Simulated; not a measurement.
Molecular dynamics on a 2×2×1 supercell (16 atoms) of AlGaP2 (ordering on zincblende), relaxed with r2SCAN. Forces come from r2SCAN: Langevin thermostat and barostat (NPT), 200 K, steps of 3 fs. Computed, non-magnetic; the trajectory is short and the cell small, so nothing here is a converged average. The structure comes from a prototype and may be hypothetical.

```yaml
crystal:
  lattice:
    - [7.7357837733, 0.0, 0.0]
    - [0.0, 7.7357837733, 0.0]
    - [0.0, 0.0, 5.4586812611]
  atoms:
    - { symbol: Al, position: [0.0, 0.0, 0.0] }
    - { symbol: P, position: [0.0, 0.25, 0.2498138054] }
    - { symbol: Ga, position: [0.25, 0.25, 0.5] }
    - { symbol: P, position: [0.25, 0.0, 0.7501861946] }
    - { symbol: Al, position: [0.0, 0.5, 0.0] }
    - { symbol: P, position: [0.0, 0.75, 0.2498138054] }
    - { symbol: Ga, position: [0.25, 0.75, 0.5] }
    - { symbol: P, position: [0.25, 0.5, 0.7501861946] }
    - { symbol: Al, position: [0.5, 0.0, 0.0] }
    - { symbol: P, position: [0.5, 0.25, 0.2498138054] }
    - { symbol: Ga, position: [0.75, 0.25, 0.5] }
    - { symbol: P, position: [0.75, 0.0, 0.7501861946] }
    - { symbol: Al, position: [0.5, 0.5, 0.0] }
    - { symbol: P, position: [0.5, 0.75, 0.2498138054] }
    - { symbol: Ga, position: [0.75, 0.75, 0.5] }
    - { symbol: P, position: [0.75, 0.5, 0.7501861946] }
kpoints:
  mp_grid: { grid: [2, 2, 2] }
hamiltonian:
  xc: r2scan
scf:
  occupations: { method: fermi_dirac, width: 0.02 }
md:
  ensemble: npt_langevin
  temperature: 200
  timestep: 3.0
  n_steps: 20
  initial_velocities: maxwell_boltzmann
  seed: 7097
```

Command: `dft run input.yaml --threads 4 --pin off --max-ram 3686MiB --backend cpu --events-out ev --progress --plain --runs-dir out`.

Task: What wall time did it need on 4 threads of Arm Neoverse V1, on a shared host, and what peak of host memory did it reach?

Result: About 3.1 min, with a peak of 1.7 GiB.

Task: How do temperature and energy develop?

Result: The temperature starts at 188 K, is lowest at step 17 (102 K, 51 fs) and ends at 132 K. The thermostat hasn't had time to restore it. The atoms start on their lattice sites with kinetic energy alone, so much of it first passes into potential energy.
```csv
step,t (fs),T (K),free energy F from step 0 (meV/atom),kinetic energy (meV/atom),pressure (GPa),volume (Å³/atom),largest force (eV/Å)
0,0,188,0.0,24.2,0.26,20.42,0.02
1,3,178,0.7,23.0,0.25,20.42,0.28
2,6,162,2.7,20.9,0.23,20.42,0.55
3,9,159,5.6,20.5,0.21,20.43,0.79
4,12,150,9.3,19.4,0.19,20.45,1.03
5,15,137,13.1,17.7,0.13,20.47,1.22
6,18,121,16.4,15.7,0.03,20.49,1.35
7,21,108,18.5,13.9,-0.08,20.52,1.40
8,24,103,19.3,13.3,-0.19,20.54,1.36
9,27,105,18.8,13.5,-0.27,20.55,1.25
10,30,103,17.9,13.4,-0.33,20.56,1.10
11,33,121,16.8,15.7,-0.37,20.56,1.01
12,36,126,15.8,16.3,-0.40,20.57,0.94
13,39,129,15.2,16.7,-0.41,20.57,0.90
14,42,124,15.2,16.0,-0.39,20.56,0.88
15,45,142,15.9,18.3,-0.33,20.56,0.92
16,48,126,17.3,16.2,-0.30,20.56,0.98
17,51,102,18.6,13.1,-0.26,20.55,1.12
18,54,120,19.3,15.5,-0.16,20.53,1.27
19,57,121,19.8,15.6,-0.07,20.52,1.40
20,60,132,20.0,17.0,0.04,20.49,1.48
```

Positions (Å) and forces (eV/Å) at step 20:
```
cell (Å): 7.746 0.000 0.000; 0.000 7.746 0.000; 0.000 0.000 5.466
Al  -0.019   0.096  -0.051    -0.608  -0.469   0.468
P    0.035   1.975   1.346     0.057  -0.348   0.433
Ga   1.939   1.936   2.812    -0.157   0.160  -0.144
P    1.836  -0.006   4.113     1.345  -0.302  -0.546
Al   0.047   3.866   0.054    -0.469   0.891  -0.298
P   -0.025   5.905   1.352    -0.227  -0.438  -0.320
Ga   1.958   5.852   2.574    -0.445  -0.088   1.031
P    1.902   3.921   4.109     0.375   0.103  -0.638
Al   3.866  -0.039  -0.014    -0.491   0.363  -0.174
P    3.820   1.884   1.384     0.268   0.300  -0.343
Ga   5.824   1.923   2.644    -0.232   0.129   0.271
P    5.775   0.035   4.083     0.030  -0.131  -0.137
Al   3.862   3.819  -0.068     0.163  -0.218   0.189
P    3.864   5.763   1.282     0.706  -0.064   0.392
Ga   5.808   5.791   2.776    -0.074   0.091  -0.290
P    5.863   3.827   4.090    -0.243   0.021   0.108
```
